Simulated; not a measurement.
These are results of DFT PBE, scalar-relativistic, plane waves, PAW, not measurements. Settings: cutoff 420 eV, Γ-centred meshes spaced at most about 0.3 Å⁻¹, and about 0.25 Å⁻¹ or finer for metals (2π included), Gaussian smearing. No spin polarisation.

Energies over the elements count from the elements' standard structures at the same level (N₂ as a molecule), with no fitted energy shifts.

Temperature and zero-point effects are left out. Larger cells and other orderings weren't all tried, so the list isn't exhaustive. The cell is a metal run without spin; a magnetic state may lie lower.

A search for LaNb2N2 gave 5 distinct relaxed structures. Coordination counts N atoms around La and Nb (those within 1.25 times the shortest such distance or 1.15 times the sum of covalent radii). Cells relaxed within their symmetry can be saddle points.

Task: What is the best candidate for LaNb2N2?

Result: The one with space group I4/mmm (No. 139), reached from: Ba2ZnN2 type (I4/mmm). It has a = 3.117 Å, c = 15.367 Å, 14.9 Å³/atom, no gap on the mesh. La is surrounded by 2 N at 2.64 Å, 4 La at 3.12 Å and 8 Nb at 3.60 Å; Nb has 5 N at 2.21 Å, 8 Nb at 2.98–3.12 Å and 4 La at 3.60 Å; around N lie 5 Nb at 2.21 Å and 1 La at 2.64 Å. Its energy over the elements is −0.81 eV/atom. It lies below the elements, which doesn't yet make it stable against other compounds or structures. An observed structure of this formula, if there is one, may be missing.

```yaml
crystal:
  lattice:
    - [-1.55865, 1.55865, 7.68373]
    - [1.55865, -1.55865, 7.68373]
    - [1.55865, 1.55865, -7.68373]
  atoms:
    - { symbol: La, position: [0.00000, 0.00000, 0.00000] }
    - { symbol: Nb, position: [0.31516, 0.31516, 0.00000] }
    - { symbol: Nb, position: [0.68484, 0.68484, 0.00000] }
    - { symbol: N, position: [0.17167, 0.17167, 0.00000] }
    - { symbol: N, position: [0.82833, 0.82833, 0.00000] }
```

Task: How much higher is the P6/mmm structure with 19.7 Å³/atom and coordination La 2, Nb 6 (reached from: random cell)?

Result: 1.33 eV/atom. It has no gap on its mesh. It holds N–N pairs (shortest 1.32 Å).

Task: How much higher is the P-3m1 structure with 15.3 Å³/atom and coordination La 6, Nb 4 (reached from: SrCd2Sb2 type (P-3m1))?

Result: 41 meV/atom. It has no gap on its mesh.
